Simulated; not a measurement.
input.yaml

```yaml
crystal:
  lattice:
    - [3.036536313, 0.0, 0.0]
    - [-1.5182681565, 2.6297175866, 0.0]
    - [0.0, 0.0, 9.8887860014]
  atoms:
    - { symbol: Li, position: [1.0, 1.0, 0.0] }
    - { symbol: Li, position: [1.0, 1.0, 0.5] }
    - { symbol: Li, position: [0.3333333333, 0.6666666667, 0.25] }
    - { symbol: Li, position: [0.6666666667, 0.3333333333, 0.75] }
hamiltonian:
  xc: lda
  pseudopotentials:
    kind: paw
    paw:
      Li: "pseudopotentials/Li.paw"
basis:
  ecutwfc: 420
  fft_grid_basis: typed
kpoints:
  mp_grid: { grid: [14, 14, 4], shift: [0, 0, 0] }
magnetization:
  spin_polarized: false
scf:
  occupations: { method: fermi_dirac, width: 0.1 }
  lower_state_search: "off"
output:
  stress: true
```

Output

```
Warning: the record states the generating functional pbe (its physics header spells it `PBE`), which answers neither for hamiltonian.xc's functional nor for the lda family's — results may be inconsistent (PPs are generated against a specific XC)
Engine: dft, x86_64-unknown-linux-gnu
Pseudopotentials: kind: paw
Pseudopotential: Li, paw, valence charge 3, recommended cutoff 420 eV (normal) 
Functional definition: SPW92
  exchange = slater_x
  correlation = pw_c
Crystal: 4 atoms, lattice volume = 78.964 Å³
Basis set: ecut = 420 eV, 1557 PW (Γ)
Bands: 10, of which v1, the nominal top of the filled ones, is band 6 counted from 1 (5 counted from 0)
Symmetry: 24 space group operations
Space group: P63/mmc (ITA 194), of the structure as read, at distance tolerance 4.3e-5 Å
k-points: 72 of 784
Non-local potential: Li, projectors of the file, l = 0: 3, l = 1: 2, l = 2: 1
PAW form: soft (Blöchl's): semilocal exchange-correlation on the pseudo side does not see the compensation charge
PAW one-centre angular grid: Li, 110 points (default); XC on 64 Gauss nodes
Initial density: superposition of atomic densities (neutral atoms: chi_scale 0, normalization atom), corrected by the library's trained network
Initial wavefunctions: pseudopotential atomic-orbital guess
Functional: x = slater, c = lda
SCF iter   1: F=—  HF=-806.614424 eV  |F-HF|=—  |Δ(HF+E_count)|=         —  Δρ=4.50e-3  dr2=4.39e-3  ethr=1.77e-3  ⟨swp⟩=4.0  Hψ=3750  notcnv=0
SCF iter   2: F=—  HF=-806.599566 eV  |F-HF|=—  |Δ(HF+E_count)|=   1.49e-2  Δρ=2.01e-3  dr2=9.33e-4  ethr=3.66e-5  ⟨swp⟩=2.4  Hψ=1740  notcnv=0
SCF iter   3: F=—  HF=-806.596930 eV  |F-HF|=—  |Δ(HF+E_count)|=   2.64e-3  Δρ=1.48e-4  dr2=1.20e-5  ethr=7.77e-6  ⟨swp⟩=2.0  Hψ=1165  notcnv=0
SCF iter   4: F=—  HF=-806.596940 eV  |F-HF|=—  |Δ(HF+E_count)|=   1.04e-5  Δρ=4.35e-5  dr2=5.62e-6  ethr=9.96e-8  ⟨swp⟩=1.8  Hψ=848  notcnv=0
iter 5 did not close the SCF: its close was put off for the readings that it lacked (scf_convergence_deferred on its scf_iter line)
SCF iter   5: F=-806.596939 eV  HF=-806.596939 eV  |F-HF|=6.19e-10  |Δ(HF+E_count)|=   1.21e-6  Δρ=2.62e-6  dr2=8.03e-9  ethr=4.68e-8  ⟨swp⟩=1.8  Hψ=821  notcnv=0
SCF iter   6: F=-806.596939 eV  HF=-806.596939 eV  |F-HF|=5.59e-11  |Δ(HF+E_count)|=   2.37e-9  Δρ=5.20e-7  dr2=1.91e-10  ethr=6.70e-11  ⟨swp⟩=1.3  Hψ=1898  notcnv=0
SCF 1 converged in 6 iterations: F = -806.596939 eV  dr2 = 1.91e-10
SCF converged after 6 iterations
Free energy (F): -806.596939 eV
Harris-Foulkes:  -806.596939 eV  (|F-HF|=5.59e-11)
Internal energy: -806.534535 eV  (E = F + TS)
E sigma→0 (E₀):  -806.565737 eV
Entropy (-TS):   -0.062404 eV (-15.601 meV/atom)
Fermi energy:    0.971473 eV
--- Per-component energies (eV) ---
  E_band       = -357.949192
  E_kinetic    = 85.026295
  E_local      = -523.867682  (includes V_loc(G=0)·N_el)
  E_nonlocal   = -132.318018
  E_hartree    = 154.986336
  E_xc         = -39.500537
  E_vxc        = -51.473166  (∫ρ·V_xc dr)
  E_paw        = -73.870815  (= ΣΔE_a)
  E_vpaw       = -45.289082  (= ΣTr[D̂ρ^β])
  E_aug_tail   = 0.000058  (compensation charges beyond the density's cutoff)
  E_ewald      = -276.990173
  E_smearing   = -0.062404  (= −TS)
  E_closure    = 0.000000  (closes the sum)
  Σ components = -806.596939   (vs F -806.596939, Δ=0.00e0)
--- Stress (GPa, compression-positive) ---
       -0.570398       0.000000       0.000000
       -0.000000      -0.570398       0.000000
        0.000000       0.000000      -0.515022
  P = ⅓ Tr σ = -0.5519 GPa (-5.519 kbar)
```

Cost: the run behind this (4 atoms in its input) took 1 s on 2 threads of Intel Xeon Platinum 8488C (Sapphire Rapids). The host was shared, and the program was a development build.
